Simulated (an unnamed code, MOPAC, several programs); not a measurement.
Energy against volume for an ordered 4-atom cell of LiLaO2 on the rocksalt lattice (R-3m), at fixed shape and fractional coordinates, computed by several methods (PBE and r2SCAN, where shown, with plane waves in the unnamed code); the cell shown is that of r2SCAN. With free coordinates or axes held, a curve is too stiff, and on another method's shape its minimum isn't the method's own volume. It is trigonal, R-3m (No. 166); a = 3.631 Å, c = 15.116 Å in the conventional setting, 14.38 Å³ an atom. Li has 6 O at 2.46 Å; La has 6 O at 2.43 Å; O has 3 La at 2.43 Å and 3 Li at 2.46 Å. The structure was generated, not taken from experiment, and needn't be the ground state; spin polarisation is off. Energies count from each curve's lowest point; fits are third-order Birch-Murnaghan.

Space group R-3m:H (No. 166). a = 3.631 Å, b = 3.631 Å, c = 15.116 Å, α = 90.00°, β = 90.00°, γ = 120.00°

| atom | site | symmetry | x | y | z |
| --- | --- | --- | --- | --- | --- |
| Li | 3a | -3m | 0.0000 | 0.0000 | 0.0000 |
| La | 3b | -3m | 0.6667 | 0.3333 | 0.8333 |
| O | 6c | 3m | 0.3333 | 0.6667 | 0.9143 |

light PBE (260 eV, its own mesh), on the shape of the cell shown:
```
V (Å³/atom)  E (meV/atom)
     13.233         58.20
     13.808         28.60
     14.383          0.00
     14.959          1.66
     15.534         18.21
     16.109         43.07
```
The points scatter about a smooth fit, as a low cutoff and a light mesh can make them, so no fit is quoted.

PM7 (MOPAC), on the shape of the cell shown, as a cluster of 108 atoms at the zone centre:
```tsv
V (Å³/atom)	E (meV/atom)
12.657	0.00
13.520	96.22
14.383	242.06
15.246	418.35
16.109	586.19
```
This method gives a far smaller gap than DFT, or none.
The lowest point is an end point, so the minimum isn't bracketed.

**Question.** PBE, on the shape of its own relaxed cell, gives

| V (Å³/atom) | E (meV/atom) |
| --- | --- |
| 13.782 | 19.91 |
| 14.222 | 4.73 |
| 14.661 | 0.00 |
| 15.101 | 4.25 |
| 15.541 | 16.12 |

What equilibrium volume and bulk modulus follow?

**Answer.** V₀ = 14.66 Å³ an atom and B₀ = 108 GPa.

**Question.** r2SCAN, on the shape of its own relaxed cell, gives
```csv
V (Å³/atom),E (meV/atom)
13.520,21.01
13.952,4.97
14.383,0.00
14.815,4.48
15.246,17.05
```
What equilibrium volume and bulk modulus follow?

**Answer.** V₀ = 14.38 Å³ an atom and B₀ = 117 GPa.

Spin-orbit coupling is left out.

Wall-clock times, where recorded: PBE single point in the unnamed code (11 runs, 4 atoms), 0.56 to 2.2 s each on 2 threads; r2SCAN single point in the unnamed code (5 runs, 4 atoms), 5.2 to 6 s each on 2 threads. They ran on Arm Neoverse V1. The hosts were shared, so the times are rough. The unnamed code was a development build.
